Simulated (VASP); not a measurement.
# Si: phonons on a machine-learned force field

Si, Fd-3m (no. 227), 2 atoms in the cell. PBE, phonons by finite differences on a machine-learned force field; PAW potentials Si (PBE set).

Atoms in the training cell: 64; Temperature the field is meant for (K): 300.

## Input

INCAR.step1:
```
EDIFFG = -1E-4
IBRION = 2
ISIF = 3
LCHARG = F
LWAVE = F
ML_LMLFF = T
ML_MODE = run
NSW = 300
```

INCAR.step2:
```
IBRION = 6
ISIF = 2
LCHARG = F
LPHON_DISPERSION = T
LWAVE = F
ML_LMLFF = T
ML_MODE = run
NFREE = 4
NSW = 1
PHON_NWRITE = -3
POTIM = 0.015
```

KPOINTS:
```
k-points
0
Gamma
  1 1 1
```

QPOINTS:
```
path GXWKGLUWLK,UX
10
line-mode
reciprocal
 0.0000000000  0.0000000000  0.0000000000  G
 0.5000000000  0.0000000000  0.5000000000  X

 0.5000000000  0.0000000000  0.5000000000  X
 0.5000000000  0.2500000000  0.7500000000  W

 0.5000000000  0.2500000000  0.7500000000  W
 0.3750000000  0.3750000000  0.7500000000  K

 0.3750000000  0.3750000000  0.7500000000  K
 0.0000000000  0.0000000000  0.0000000000  G

 0.0000000000  0.0000000000  0.0000000000  G
 0.5000000000  0.5000000000  0.5000000000  L

 0.5000000000  0.5000000000  0.5000000000  L
 0.6250000000  0.2500000000  0.6250000000  U

 0.6250000000  0.2500000000  0.6250000000  U
 0.5000000000  0.2500000000  0.7500000000  W

 0.5000000000  0.2500000000  0.7500000000  W
 0.5000000000  0.5000000000  0.5000000000  L

 0.5000000000  0.5000000000  0.5000000000  L
 0.3750000000  0.3750000000  0.7500000000  K

 0.6250000000  0.2500000000  0.6250000000  U
 0.5000000000  0.0000000000  0.5000000000  X
```

POSCAR.step1:
```
Si
1.0
    0.0000000000      2.7218511865      2.7218511865
    2.7218511865      0.0000000000      2.7218511865
    2.7218511865      2.7218511865      0.0000000000
Si
2
Direct
    0.5000000000      0.5000000000      0.5000000000
    0.7500000000      0.7500000000      0.7500000000
```

POSCAR.step2:
```
Si
1.0
    0.0000000000     16.3311071190     16.3311071190
   16.3311071190      0.0000000000     16.3311071190
   16.3311071190     16.3311071190      0.0000000000
Si
432
Direct
    0.0833333333      0.0833333333      0.0833333333
    0.0833333333      0.0833333333      0.2500000000
    0.0833333333      0.0833333333      0.4166666667
    0.0833333333      0.0833333333      0.5833333333
    0.0833333333      0.0833333333      0.7500000000
    0.0833333333      0.0833333333      0.9166666667
    0.0833333333      0.2500000000      0.0833333333
    0.0833333333      0.2500000000      0.2500000000
    0.0833333333      0.2500000000      0.4166666667
    0.0833333333      0.2500000000      0.5833333333
    0.0833333333      0.2500000000      0.7500000000
    0.0833333333      0.2500000000      0.9166666667
    0.0833333333      0.4166666667      0.0833333333
    0.0833333333      0.4166666667      0.2500000000
    0.0833333333      0.4166666667      0.4166666667
    0.0833333333      0.4166666667      0.5833333333
    0.0833333333      0.4166666667      0.7500000000
    0.0833333333      0.4166666667      0.9166666667
    0.0833333333      0.5833333333      0.0833333333
    0.0833333333      0.5833333333      0.2500000000
    0.0833333333      0.5833333333      0.4166666667
    0.0833333333      0.5833333333      0.5833333333
    0.0833333333      0.5833333333      0.7500000000
    0.0833333333      0.5833333333      0.9166666667
    0.0833333333      0.7500000000      0.0833333333
    0.0833333333      0.7500000000      0.2500000000
    0.0833333333      0.7500000000      0.4166666667
    0.0833333333      0.7500000000      0.5833333333
    0.0833333333      0.7500000000      0.7500000000
    0.0833333333      0.7500000000      0.9166666667
    0.0833333333      0.9166666667      0.0833333333
    0.0833333333      0.9166666667      0.2500000000
    0.0833333333      0.9166666667      0.4166666667
    0.0833333333      0.9166666667      0.5833333333
    0.0833333333      0.9166666667      0.7500000000
    0.0833333333      0.9166666667      0.9166666667
    0.2500000000      0.0833333333      0.0833333333
    0.2500000000      0.0833333333      0.2500000000
    0.2500000000      0.0833333333      0.4166666667
    0.2500000000      0.0833333333      0.5833333333
    0.2500000000      0.0833333333      0.7500000000
    0.2500000000      0.0833333333      0.9166666667
    0.2500000000      0.2500000000      0.0833333333
    0.2500000000      0.2500000000      0.2500000000
    0.2500000000      0.2500000000      0.4166666667
    0.2500000000      0.2500000000      0.5833333333
    0.2500000000      0.2500000000      0.7500000000
    0.2500000000      0.2500000000      0.9166666667
    0.2500000000      0.4166666667      0.0833333333
    0.2500000000      0.4166666667      0.2500000000
    0.2500000000      0.4166666667      0.4166666667
    0.2500000000      0.4166666667      0.5833333333
    0.2500000000      0.4166666667      0.7500000000
    0.2500000000      0.4166666667      0.9166666667
    0.2500000000      0.5833333333      0.0833333333
    0.2500000000      0.5833333333      0.2500000000
    0.2500000000      0.5833333333      0.4166666667
    0.2500000000      0.5833333333      0.5833333333
    0.2500000000      0.5833333333      0.7500000000
    0.2500000000      0.5833333333      0.9166666667
    0.2500000000      0.7500000000      0.0833333333
    0.2500000000      0.7500000000      0.2500000000
    0.2500000000      0.7500000000      0.4166666667
    0.2500000000      0.7500000000      0.5833333333
    0.2500000000      0.7500000000      0.7500000000
    0.2500000000      0.7500000000      0.9166666667
    0.2500000000      0.9166666667      0.0833333333
    0.2500000000      0.9166666667      0.2500000000
    0.2500000000      0.9166666667      0.4166666667
[... 311 lines left out ...]
    0.7916666667      0.6250000000      0.4583333333
    0.7916666667      0.6250000000      0.6250000000
    0.7916666667      0.6250000000      0.7916666667
    0.7916666667      0.6250000000      0.9583333333
    0.7916666667      0.7916666667      0.1250000000
    0.7916666667      0.7916666667      0.2916666667
    0.7916666667      0.7916666667      0.4583333333
    0.7916666667      0.7916666667      0.6250000000
    0.7916666667      0.7916666667      0.7916666667
    0.7916666667      0.7916666667      0.9583333333
    0.7916666667      0.9583333333      0.1250000000
    0.7916666667      0.9583333333      0.2916666667
    0.7916666667      0.9583333333      0.4583333333
    0.7916666667      0.9583333333      0.6250000000
    0.7916666667      0.9583333333      0.7916666667
    0.7916666667      0.9583333333      0.9583333333
    0.9583333333      0.1250000000      0.1250000000
    0.9583333333      0.1250000000      0.2916666667
    0.9583333333      0.1250000000      0.4583333333
    0.9583333333      0.1250000000      0.6250000000
    0.9583333333      0.1250000000      0.7916666667
    0.9583333333      0.1250000000      0.9583333333
    0.9583333333      0.2916666667      0.1250000000
    0.9583333333      0.2916666667      0.2916666667
    0.9583333333      0.2916666667      0.4583333333
    0.9583333333      0.2916666667      0.6250000000
    0.9583333333      0.2916666667      0.7916666667
    0.9583333333      0.2916666667      0.9583333333
    0.9583333333      0.4583333333      0.1250000000
    0.9583333333      0.4583333333      0.2916666667
    0.9583333333      0.4583333333      0.4583333333
    0.9583333333      0.4583333333      0.6250000000
    0.9583333333      0.4583333333      0.7916666667
    0.9583333333      0.4583333333      0.9583333333
    0.9583333333      0.6250000000      0.1250000000
    0.9583333333      0.6250000000      0.2916666667
    0.9583333333      0.6250000000      0.4583333333
    0.9583333333      0.6250000000      0.6250000000
    0.9583333333      0.6250000000      0.7916666667
    0.9583333333      0.6250000000      0.9583333333
    0.9583333333      0.7916666667      0.1250000000
    0.9583333333      0.7916666667      0.2916666667
    0.9583333333      0.7916666667      0.4583333333
    0.9583333333      0.7916666667      0.6250000000
    0.9583333333      0.7916666667      0.7916666667
    0.9583333333      0.7916666667      0.9583333333
    0.9583333333      0.9583333333      0.1250000000
    0.9583333333      0.9583333333      0.2916666667
    0.9583333333      0.9583333333      0.4583333333
    0.9583333333      0.9583333333      0.6250000000
    0.9583333333      0.9583333333      0.7916666667
    0.9583333333      0.9583333333      0.9583333333
```

Commands (each step's output is kept before the next begins):
```
cat potpaw_PBE.64/Si/POTCAR > POTCAR
cp ../ML_FF.fit ML_FF
cp INCAR.step1 INCAR
cp POSCAR.step1 POSCAR
mpirun -np 1 vasp_gam > vasp.out
cp INCAR.step2 INCAR
cp POSCAR.step2 POSCAR
mpirun -np 8 vasp_gam > vasp.out
```

## Result

- Highest frequency (cm⁻¹): 518
- Lowest frequency, negative if imaginary (cm⁻¹): 0.0
- Atoms in the supercell: 432

Frequencies at the named points (cm⁻¹):

| Point | Frequencies |
|---|---|
| G | -0, 0, 0, 518, 518, 518 |
| X | 124, 124, 401, 401, 455, 455 |
| W | 213, 213, 356, 356, 464, 464 |
| K | 137, 243, 360, 376, 460, 471 |
| L | 101, 101, 381, 405, 482, 482 |
| U | 137, 243, 360, 376, 460, 471 |

Limits: The phonons are those of the given lattice: the second step repeats it, not the cell that the first step relaxed.

VASP 6.6.1 took 224 s on 8 cores (Intel Xeon 6975P-C (Granite Rapids)), a shared host.
